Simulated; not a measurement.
Theory: DFT PBE, scalar-relativistic, plane waves, PAW. All cells share a 420 eV cutoff and Γ-centred k meshes spaced about 0.3 Å⁻¹ or finer (0.25 for metals, 2π included). No spin polarisation in the final relaxations.

All energies are static (0 K, no zero-point motion). All come from trial cells, and lower structures may exist.

Question: Which of these relaxed structures of Ta5N is the lowest in energy?
A. Space group I4/m (No. 87), tetragonal, a = 6.931 Å, c = 4.084 Å. Ta on a site of symmetry 4/m is surrounded by 2 N at 2.04 Å and 12 Ta at 3.01–3.07 Å; Ta on a site of symmetry m is surrounded by 1 N at 2.21 Å and 12 Ta at 2.97–3.13 Å; N has 2 Ta at 2.04 Å and 4 Ta at 2.21 Å.
B. Space group I4/mmm (No. 139), tetragonal, a = 3.251 Å, c = 18.188 Å. Around Ta on a site of symmetry 4mm lie 1 N at 2.06 Å, 4 Ta at 2.83 Å and 9 Ta at 3.09–3.32 Å; around Ta on a site of symmetry 4/mmm lie 4 N at 2.30 Å, 12 Ta at 3.09–3.25 Å and 2 Ta at 3.71 Å; Ta on a second site of symmetry 4mm has 8 Ta at 2.83–2.84 Å, 5 Ta at 3.25–3.32 Å and 1 Ta at 3.71 Å; around N lie 2 Ta at 2.06 Å and 4 Ta at 2.30 Å.
C. Space group P-3m1 (No. 164), trigonal, a = 3.052 Å, c = 12.129 Å. Around Ta on a site of symmetry 3m lie 3 N at 2.18 Å and 12 Ta at 2.98–3.11 Å; Ta on a second site of symmetry 3m has 12 Ta at 2.96–3.05 Å; Ta on a site of symmetry -3m has 12 Ta at 2.96–3.05 Å; N is surrounded by 6 Ta at 2.18 Å.

Answer: B. It has space group I4/mmm (No. 139); the next, A, with space group I4/m (No. 87), lies 47 meV/atom higher. Counting Ta atoms around N (those within 1.25 times the shortest such distance or 1.15 times the sum of covalent radii, 1.27 where that leaves under three; a plus sign parts nearer from farther groups), the lowest has N 2+4 and the next has N 6.

Spin–orbit coupling, which can matter for Ta, is left out. Cells relaxed within their symmetry can be saddle points. Some types were kept out of the candidates beforehand, so the set may lack a known form.

Run times: 6 of the runs behind this (PBE cell relaxation; inputs of 6 atoms) took 13 s to 2.3 min of wall time each (median 58 s), on one thread of Intel Xeon Platinum 8488C (Sapphire Rapids). Launch command: `dft run input.yaml --threads 1 --pin off --max-ram 2560MiB --backend cpu --events-out ev --progress --plain --runs-dir out`. The hosts were shared, so the times are rough. The program was a development build.
